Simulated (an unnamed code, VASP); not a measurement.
Two plane-wave programs on As

```xyz
1
Lattice="1.6994 -1.9915 0.0000 1.6994 1.9915 0.0000 0.0000 0.0000 3.5952" Properties=species:S:1:pos:R:3 pbc="T T T"
As    0.0000    0.0000    0.0000
```

Alike in both runs: task relaxation of cell and atoms; functional PBE; k mesh 6 × 6 × 6; occupations gaussian, width 0.1 eV; no spin polarisation.

|  | VASP | unnamed code |
| --- | --- | --- |
| version | VASP 6.6.1 | unnamed code |
| potentials or method | VASP PAW PBE potentials, release 64 (As) | scalar-relativistic, plane waves, PAW |
| plane-wave cutoff (eV) | 600 | 420 |
| valence electrons in the cell | 5 | 15 |

The unnamed code gave:

* gap on the k mesh at the Fermi level, each at its own relaxed structure (eV): none
* relaxed volume (Å³/atom): 20.57
* relaxed cell length with the largest relative difference (Å): 2.856
* energy change over the relaxation (meV/atom): -376

Q: What did VASP give for the same quantities?

A: gap on the k mesh at the Fermi level, each at its own relaxed structure (eV): none; relaxed volume (Å³/atom): 20.66; relaxed cell length with the largest relative difference (Å): 2.863; energy change over the relaxation (meV/atom): -376.

A gap of «none» marks a metal or a gap that the smearing closes. The two sets of potentials don't hold the same shells in valence.

Caveats: the k mesh is coarse (spacing up to 0.41 Å⁻¹), so the values aren't converged; the volume moved by over 15 % (VASP).

Time and hardware:

|  | VASP | unnamed code |
| --- | --- | --- |
| wall time | not given | 4.5 s |
| run on | 1 core | 1 thread |
| processor | Intel Xeon Platinum 8259CL (Skylake/Cascade Lake) | Intel Xeon 6975P-C (Granite Rapids) |
| launch command | `mpirun -np 1 vasp_std > vasp.out` | `dft run input.yaml --threads 1 --pin off --max-ram 2048MiB --backend cpu --events-out ev --progress --plain --runs-dir out` |

Each time is that of a single run on a shared host, so it is rough. The unnamed code's time covers its whole relaxation, of 8 steps. The unnamed code was a development build. These times show the scale of the cost.
